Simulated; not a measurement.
Level of theory: DFT PBE, scalar-relativistic, plane waves, PAW. All cells share a 420 eV cutoff and Γ-centred k meshes spaced at most about 0.3 Å⁻¹ (about 0.25 or finer for metals, 2π included). No spin polarisation.

Temperature and zero-point effects are left out.

Two forms of Zn5Ge2O were relaxed alike.

A.

```yaml
crystal:
  lattice:
    - [4.36779, -3.35914, 0.00000]
    - [4.36779, 3.35914, 0.00000]
    - [-1.50979, 0.00000, 4.92384]
  atoms:
    - { symbol: Zn, position: [0.78639, 0.21361, 0.50000] }
    - { symbol: Zn, position: [0.41068, 0.58932, 0.00000] }
    - { symbol: Zn, position: [0.22963, 0.77037, 0.50000] }
    - { symbol: Zn, position: [0.04642, 0.36770, 0.12308] }
    - { symbol: Zn, position: [0.63230, 0.95358, 0.87692] }
    - { symbol: Ge, position: [0.96637, 0.59228, 0.69988] }
    - { symbol: Ge, position: [0.40772, 0.03363, 0.30012] }
    - { symbol: O, position: [0.69949, 0.30051, 0.00000] }
```

B.

```yaml
crystal:
  lattice:
    - [3.70227, 0.00000, 0.00000]
    - [0.00000, 3.70227, 0.00000]
    - [0.00000, 0.00000, 10.18021]
  atoms:
    - { symbol: Zn, position: [0.50000, 0.50000, 0.25430] }
    - { symbol: Zn, position: [0.50000, 0.50000, 0.74570] }
    - { symbol: Zn, position: [0.00000, 0.00000, 0.50000] }
    - { symbol: Zn, position: [0.50000, 0.50000, 0.00000] }
    - { symbol: Zn, position: [0.50000, 0.50000, 0.50000] }
    - { symbol: Ge, position: [0.00000, 0.00000, 0.81230] }
    - { symbol: Ge, position: [0.00000, 0.00000, 0.18770] }
    - { symbol: O, position: [0.00000, 0.00000, 0.00000] }
```

Question: Which would you expect to be lower, and how large is the difference?

Answer: A is lower, by 152 meV/atom. A has space group C2 (No. 5), 18.1 Å³/atom and no gap on its mesh; B has space group P4/mmm (No. 123), 17.4 Å³/atom and no gap. Counting Ge or Zn atoms around O (for each partner element, those within 1.25 times its shortest distance or 1.15 times the sum of covalent radii, where it is the nearest in units of that sum or under 1.3), A has O 3 and B has O 2. The lower one is the more open, so pressure narrows the difference. In A, Zn on a site of symmetry 2 has 2 Ge at 2.45 Å, 2 O at 2.64 Å and 3 Zn at 2.98–3.04 Å; around Ge lie 5 Zn at 2.45–2.65 Å; around O lie 3 Zn at 1.94–1.97 Å and 2 Zn at 2.64 Å; 3 more sites not described. In B, Zn on a site of symmetry 4mm has 2 Zn at 2.50–2.59 Å and 4 Ge at 2.70 Å; around Ge lie 1 O at 1.91 Å and 4 Zn at 2.70 Å; O has 2 Ge at 1.91 Å and 4 Zn at 2.62 Å; 3 more sites not described. Both come from invented guesses. The lowest form computed isn't among them: it has space group P-3m1 (No. 164), 15.4 Å³/atom and lies 21 meV/atom below the best shown.

Cells relaxed within their symmetry can be saddle points. Some types were kept out of the candidates beforehand, so the set may lack a known form.
